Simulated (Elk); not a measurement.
# An alchemical path at a fixed count of electrons

Fractional nuclear charges stand for the mean of neighbouring elements (the virtual-crystal approximation); no such atom exists.

The cell is held:

```
cell (Å)
  3.3077 0.0000 0.0000
  0.0000 3.3077 0.0000
  0.0000 0.0000 3.3077
atom  nuclear charge  fractional position
  1  48.41  0.0000 0.0000 0.0000
  2  46.59  0.5000 0.5000 0.5000
```

This is a prototype cell at a chosen volume, and whether it is the ground state is a separate question.

Level of theory: DFT with LDA, with spin–orbit coupling, in Elk 11.2.3 (with local patches); a Γ-centred 10×10×10 k mesh, Fermi–Dirac smearing of 0.054 eV, R·Kmax = 7.5, lmax = 8, sphere radii Z=48.41 2.40, Z=46.59 2.40 bohr, no spin polarisation. all-electron APW+lo with Dirac cores.

Elk's basis wasn't converged run by run.

Atoms 1, 2 change charge, one up and one down. A fractional atom takes the basis of the next heavier element. N(EF) comes from the interpolated density of states, gaps from the mesh and a band path.

```tsv
charges	gap (eV)	N(EF), interpolated DOS (states/eV/atom)	sphere electrons − Z, atom 1	interstitial electrons
46.41 (Pd–Ag), 48.59 (Cd–In)	0.00	0.30	-1.435	3.381
46.91 (Pd–Ag), 48.09 (Cd–In)	0.00	?	-1.486	3.267
47.41 (Ag–Cd), 47.59 (Ag–Cd)	0.00	0.25	-1.585	?
47.91 (Ag–Cd), 47.09 (Ag–Cd)	0.00	0.25	-1.724	3.240
48.41 (Cd–In), 46.59 (Pd–Ag)	0.00	0.28	-1.886	3.334
```

Task: Fill in "interstitial electrons" for the row "47.41 (Ag–Cd), 47.59 (Ag–Cd)".

Result: 3.216.

Task: Give the missing entry: row "46.91 (Pd–Ag), 48.09 (Cd–In)", column "N(EF), interpolated DOS (states/eV/atom)".

Result: 0.26.

Time and hardware: 5 timed runs behind this (inputs of 2 atoms) needed 3.2 to 3.6 min of wall time each (median 3.4 min), on one thread of Arm Neoverse N1. Launch command: `OMP_NUM_THREADS=1 elk`. The hosts were shared with other jobs.
